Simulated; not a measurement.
## SiC: the change of phonon heat capacity and phonon entropy with temperature

Harmonic vibrational free energy, entropy and heat capacity at constant volume, per atom, from the force constants of a q mesh, imaginary modes left out; plane waves with PAW datasets, Gamma-centred k mesh. The results are calculated, by an electronic-structure code.

Structure of every row (space group P4_2/mnm, No. 136):
```
SiC
1.0
      5.3232     0.0000     0.0000
      0.0000     5.3232     0.0000
      0.0000     0.0000     3.0928
Si C
4 4
Direct
  0.67560 0.67560 0.00000
  0.82440 0.17560 0.50000
  0.32440 0.32440 0.00000
  0.17560 0.82440 0.50000
  0.81543 0.81543 0.50000
  0.68457 0.31543 0.00000
  0.18457 0.18457 0.50000
  0.31543 0.68457 0.00000
```

Settings of every row: functional PBE; dispersion none; spin none; wave cutoff 420 eV; k mesh 6x6x10; occupations fixed; smearing width 0 eV; pressure 0 GPa; phonon method linear response; q mesh 1x1x2.

Limits: coarse q mesh; phonon interpolation lacks quadrupole term; the cell comes from a prototype or a list of computed structures and needn't be the stable phase.

```csv
row,temperature (K),phonon heat capacity (kB/atom),phonon entropy (kB/atom),phonon free energy (meV/atom)
1,200,1.06,0.549,103.6
2,300,1.688,1.105,96.5
3,400,2.102,1.651,84.6
4,500,2.362,2.15,68.2
5,600,2.529,2.597,47.7
6,700,2.641,2.996,23.6
7,800,2.718,3.354,-3.8
8,900,2.773,3.677,-34.1
9,1000,?,?,?
```

Question: what phonon heat capacity and phonon entropy should row 9 give?

Worked fit of phonon heat capacity. At high temperature a harmonic heat capacity falls short of its limit by a term in 1/T², so take t = (100 K / T)². The shown rows have t = 0.25, 0.11111, 0.0625, 0.04, 0.02778, 0.02041, 0.01562, 0.01235. Least squares give phonon heat capacity = 2.9255 − 14.5761 × t + 28.515 × t² kB/atom; a straight line predicts inner rows, each left out in turn, worse (root mean square 0.16 against 0.042 kB/atom). The rows lie off it by -0.004, 0.030, -0.024, -0.026, -0.014, 0.001, 0.013, 0.023 (root mean square 0.02 kB/atom), a smooth pattern that one more power would take up: the form is only approximate. The constant, 2.9255 kB/atom, is to be held against the harmonic limit of 3 k_B an atom; it falls short where the stiffest modes are still partly frozen in this range. The withheld row has t = 0.01, so the fit gives 2.9255 − 14.5761 × (0.01) + 28.515 × (0.01)² = 2.783 kB/atom.

The calculation gave 2.814 kB/atom. The fit lies 0.031 kB/atom (1.1 % of the value, 1.8 % of the column's range) below it; its largest miss of a shown row is 0.030 kB/atom. This row lies beyond the range of the fit.

Worked fit of phonon entropy. Entropy rises as the heat capacity times the change of ln T, so take t = ln(T / 300 K). The shown rows have t = -0.4055, 0, 0.2877, 0.5108, 0.6931, 0.8473, 0.9808, 1.0986. Least squares give phonon entropy = 1.126 + 1.69092 × t + 0.5898 × t² kB/atom; a straight line predicts inner rows, each left out in turn, worse (root mean square 0.12 against 0.018 kB/atom). The rows lie off it by 0.012, -0.021, -0.010, 0.006, 0.016, 0.014, 0.002, -0.018 (root mean square 0.014 kB/atom), a smooth pattern that one more power would take up: the form is only approximate. The slope at t = 0, 1.69 kB/atom, estimates the heat capacity at 300 K. The withheld row has t = 1.204, so the fit gives 1.126 + 1.69092 × (1.204) + 0.5898 × (1.204)² = 4.017 kB/atom.

The calculation gave 3.971 kB/atom. The fit lies 0.046 kB/atom (1.2 % of the value, 1.3 % of the column's range) above it; its largest miss of a shown row is 0.021 kB/atom. This row lies beyond the range of the fit.

The other values of row 9: phonon free energy -67.1 meV/atom.

Run time: the PBE phonon run behind this took 6.1 min of wall time on one thread of Arm Neoverse V2, with a peak memory of 1.7 GiB. Command: `dft run input.yaml --threads 1 --pin off --max-ram 2560MiB --backend cpu --events-out ev --progress --plain --runs-dir out`. The host was shared with other jobs. The program was a development build.
